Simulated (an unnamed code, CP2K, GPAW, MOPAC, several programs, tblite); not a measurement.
## What each method gives for MgBr2 (fluorite)

Fluorite MgBr2, relaxed with r2SCAN in the unnamed code, was computed with several methods. Space group Fm-3m (No. 225), cubic; a = 6.803 Å in the conventional setting, 26.23 Å³ an atom. Around Mg lie 8 Br at 2.95 Å; around Br lie 4 Mg at 2.95 Å. Computed, not measured; no magnetism was allowed, and whether the structure is a known phase isn't checked.

Space group Fm-3m (No. 225). a = 6.803 Å, b = 6.803 Å, c = 6.803 Å, α = 90.00°, β = 90.00°, γ = 90.00°

| atom | site | symmetry | x | y | z |
| --- | --- | --- | --- | --- | --- |
| Mg | 4a | m-3m | 0.0000 | 0.0000 | 0.0000 |
| Br | 8c | -43m | 0.2500 | 0.7500 | 0.7500 |

Gaps and times are for a single point on this cell; volume and bulk modulus come from each method's own relaxation or energy curve at fixed shape. Times are rough, from shared hosts (Arm Neoverse V2), and each method has its own mesh and cell size. A dagger marks a closed or tiny gap in a crystal that DFT finds insulating: a failure of the method or a wrong SCF state. PM6 (MOPAC), PM7 (MOPAC), GFN1-xTB (tblite), GFN2-xTB (tblite) treat a cluster of cells at its zone centre, which samples few k points: where these miss a band edge, the gap comes out too large for that reason alone. Gaps from k meshes are read at a limited set of points (mesh, symmetry points, PBE's band edges), so each method's own least gap may be somewhat smaller. xTB and the PM methods were fitted mostly to molecules, and can miss a solid's gap by electronvolts. Minimal bases can be far off for gaps. GLLB-SC's gap includes the derivative discontinuity. d marks a direct gap, i an indirect one (no mark: not told apart), a dash a value that wasn't computed or didn't pass its checks.

```
                              method              kind  gap (eV)  own volume (Å³/atom)  bulk modulus (GPa)  atoms computed  processor time
light PBE (260 eV and a coarse mesh)  light plane-wave    1.79 i                     –                   –               3          0.56 s
                                 PBE         semilocal    1.78 i                 26.69                  39               3           1.7 s
              PBE/single zeta (GPAW)       small basis    1.45 i                     –                   –               3
                              r2SCAN         semilocal    2.59 i                 26.23                  42               3           4.1 s
                   GFN1-xTB (tblite)     tight binding     0.00†                 27.04                  39              96
                      PBE/SZV (CP2K)       small basis    0.52 i                     –                   –               3
                         PM7 (MOPAC)    semi-empirical      3.90                     –                   –              96
                     PBE/DZVP (CP2K)       small basis    1.65 i                     –                   –               3
                   GFN2-xTB (tblite)     tight binding      3.05                 27.87                  34              96
                         PM6 (MOPAC)    semi-empirical      1.68                     –                   –              96
                      GLLB-SC (GPAW)   model potential      4.47                     –                   –               3
```

Against r2SCAN (2.59 eV) and with closed or daggered gaps left aside, the nearest gap at the points sampled is that of GFN2-xTB (tblite) (+0.46 eV) and the farthest that of PBE/SZV (CP2K) (-2.07 eV). r2SCAN is only a yardstick of convenience: semilocal gaps usually lie below measured ones, which GLLB-SC and hybrids aim to mend.

Volumes against r2SCAN's: PBE +1.7 %, GFN1-xTB (tblite) +3.1 %, GFN2-xTB (tblite) +6.3 %.

Spin-orbit coupling is left out.
